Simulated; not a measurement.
Runs of the program on CuO. The structure is hexagonal, space group P6_3mc (No. 186). Conventional cell: a = 3.288 Å, b = 3.288 Å, c = 5.385 Å, α = 90.00°, β = 90.00°, γ = 120.00°. Cu (site symmetry 3m) is surrounded by 4 O at 2.01 to 2.02 Å. O (site symmetry 3m) has 4 Cu at 2.01 to 2.02 Å as nearest neighbours. Measurements of this composition are mostly on another form, of space group No. 15.

| level | U | hubbard projectors | double counting | gap on the mesh (eV) | pressure (GPa) | largest force (eV/Å) |
| --- | --- | --- | --- | --- | --- | --- |
| PBE+U | Cu d U = 5 eV | ortho-atomic (the default) | fll (the default) | none | -6.4 | 0.07 |
| PBE+U | Cu d U = 1 eV | ortho-atomic (the default) | fll (the default) | none | -8.7 | 0.07 |
| PBE+U | Cu d U = 4 eV | ortho-atomic (the default) | fll (the default) | none | (a) | 0.07 |
| PBE | - | - | - | none | -9.1 | 0.07 |
| PBE+U | Cu d U = 3 eV | ortho-atomic (the default) | fll (the default) | none | -7.7 | 0.07 |
| PBE+U | Cu d U = 6 eV | ortho-atomic (the default) | fll (the default) | none | -5.6 | 0.07 |
| PBE+U | Cu d U = 2 eV | ortho-atomic (the default) | fll (the default) | none | (b) | 0.07 |
| PBE+U | Cu d U = 8 eV | ortho-atomic (the default) | fll (the default) | none | -4.0 | 0.07 |

Alike in all rows: task band structure; potentials or basis built-in PAW; no spin polarisation; cell as given; k mesh 9 × 9 × 5; cutoff (eV) 420; smearing fermi-dirac 0.05 eV.

Q: Estimate the missing entries.

A: (a) -7.1; (b) -8.2.

Caveats: the run has no spin polarisation; U without spin polarisation on a metal has little footing (some runs); semilocal functionals often make such compounds metallic where correlation or magnetic order opens a gap, which also shifts bond lengths (some runs).

A gap of «none» marks a metal or a gap under the smearing width.

Wall times with 4 atoms in the input: PBE+U band structure (7 runs), 10 to 14 s each; PBE band structure, 12 s. They ran on 2 threads of Arm Neoverse V1. Launch command: `dft run input.yaml --threads 2 --pin off --max-ram 5632MiB --backend cpu --events-out ev --progress --plain --runs-dir out`. This isn't a like-for-like benchmark. The hosts were shared, so the times are rough. The program was a development build.
